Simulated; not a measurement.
## Run, CaSiBH

The input, for the program (plane waves, PAW):

```yaml
crystal:
  lattice:
    - [3.876392, 0.0, 0.0]
    - [-1.938196, 3.357057, 0.0]
    - [0.0, 0.0, 4.51284]
  atoms:
    - { symbol: H, position: [0.6667, 0.3333, 0.925] }
    - { symbol: Si, position: [0.3333, 0.6667, 0.4337] }
    - { symbol: B, position: [0.6667, 0.3333, 0.5568] }
    - { symbol: Ca, position: [0.0, 0.0, 0.0] }
  symmetry: { tolerance: 0.0003 }
kpoints:
  mp_grid: { grid: [8, 8, 6], shift: [0, 0, 0] }
  band_path:
    path:
      - [0.0, 0.0, 0.0]
      - [0.5, 2.3e-07, 0.0]
      - [0.33333333, 0.33333356, 0.0]
      - [0.0, 0.0, 0.0]
      - [0.0, 0.0, 0.5]
      - [0.5, 2.3e-07, 0.5]
      - [0.33333333, 0.33333356, 0.5]
      - [0.0, 0.0, 0.5]
      - [0.5, 2.3e-07, 0.5]
      - [0.5, 2.3e-07, 0.0]
      - [0.33333333, 0.33333356, 0.5]
    npoints: 6
magnetization:
  spin_polarized: false
scf:
  occupations: { method: fermi_dirac, width: 0.0303 }
  lower_state_search: "off"
  max_iter: 200
hamiltonian:
  pseudopotentials: { kind: paw }
  xc: pbe
basis:
  ecutwfc: 420
  fft_grid_basis: typed
output:
  forces: true
  stress: true
  eigenvalues: true
  bader: true
  populations: true
  elf: true
  write_potential: true
  volumetric_format: npy
  dos:
    e_range: [-12, 8]
    de: 0.05
    projected: { site_lists: { B: [B], Ca: [Ca], H: [H], Si: [Si] } }
checkpoint:
  read: saved_state
```

The saved state is an earlier solution for the same cell, perhaps on another mesh. 

Excerpt of what it printed:

```
Warning: the atoms were moved onto the symmetric positions of the space group found under crystal.symmetry.tolerance 3.0e-4 (fractional; no operation is sought that the atoms, as they stand in a round, miss by more than twice it, and no atom is moved by as much as it), and the run uses the moved positions.
Pseudopotentials: kind: paw
Pseudopotential: H, paw, valence charge 1, recommended cutoff 420 eV (normal), H.paw
Pseudopotential: Si, paw, valence charge 4, recommended cutoff 420 eV (normal), Si.paw
Pseudopotential: B, paw, valence charge 3, recommended cutoff 420 eV (normal), B.paw
Pseudopotential: Ca, paw, valence charge 10, recommended cutoff 420 eV (normal), Ca.paw
Functional definition: PBE
  exchange = pbe_x(kappa = kappa, mu = beta*pi^2/3)
  correlation = pbe_c(beta = beta)
Crystal: 4 atoms, lattice volume = 58.727 Å³
Basis set: ecut = 420 eV, 1143 PW (Γ), exchange–correlation on 54×54×64 points (8 copies of the dense FFT grid, shifted against one another)
Bands: 13, of which v1, the nominal top of the filled ones, is band 9 counted from 1 (8 counted from 0)
Symmetry: 6 space group operations
Space group: P3m1 (ITA 156), of the structure as read, at distance tolerance 1.2e-3 Å
k-points: 50 of 384 (time reversal used)
Initial density: read from a saved state, or passed on in memory by an earlier SCF of this step, an earlier step, the calling program or the single point that the run made first
Functional: x = pbe(κ = 0.804, μ = 0.2195), c = pbe(β = 0.0667)
SCF iter   1: F=—  Δρ=6.99e-4  dr2=3.44e-4
SCF iter   2: F=—  Δρ=2.96e-4  dr2=5.40e-5
SCF iter   3: F=—  Δρ=1.41e-4  dr2=1.27e-5
SCF iter   4: F=—  Δρ=2.74e-5  dr2=3.63e-7
SCF iter   5: F=-2624.7797 eV  Δρ=7.13e-6  dr2=2.72e-8
Free energy (F): -2624.7797 eV
Harris-Foulkes:  -2624.7797 eV  (|F-HF|=9.65e-9)
Internal energy: -2624.7794 eV  (E = F + TS)
E sigma→0 (E₀):  -2624.7796 eV
Entropy (-TS):   -0.0003 eV (-0.076 meV/atom)
Fermi energy:    7.3536 eV
--- Per-component energies (eV) ---
  E_band       = -127.3665
  E_kinetic    = 371.6416
  E_local      = -794.9361  (includes V_loc(G=0)·N_el)
  E_nonlocal   = 101.5061
  E_hartree    = 264.3768
  E_xc         = -231.0815
  E_vxc        = -264.5821  (∫ρ·V_xc dr)
  E_paw        = -1449.6206  (= ΣΔE_a)
  E_vpaw       = -69.7498  (= ΣTr[D̂ρ^β])
  E_aug_tail   = -0.0012  (compensation charges beyond the density's cutoff)
  E_ewald      = -886.6646
  E_smearing   = -0.0003  (= −TS)
--- Forces (eV/Å), atoms counted from 1 ---
  atom   1  H      0.0000     0.0000    -1.6486
  atom   2  Si     0.0000     0.0000     1.1891
  atom   3  B      0.0000     0.0000     1.2031
  atom   4  Ca     0.0000     0.0000    -0.7436
--- Stress (GPa, compression-positive) ---
      -12.7509       0.0000       0.0000
        0.0000     -12.7509       0.0000
        0.0000       0.0000      -7.9358
  P = ⅓ Tr σ = -11.1459 GPa (-111.459 kbar)
--- Löwdin populations: 4 sites ---
  site symbol       q [e]
     0      H      1.2505
     1     Si      4.4522
     2      B      3.7142
     3     Ca      8.2874
  spilling = 0.0164 (of n_electrons = 18.0000)
```

Absolute energies hang on the potentials; compare differences alone.

Origin: a known structure type with other elements, at an estimated volume, so it need not be a known compound. Caveats: atoms or cell far from equilibrium.

Timing: the run behind this (4 atoms in its input) took 29 s of wall time on one thread (processor not recorded). The program was a development build.
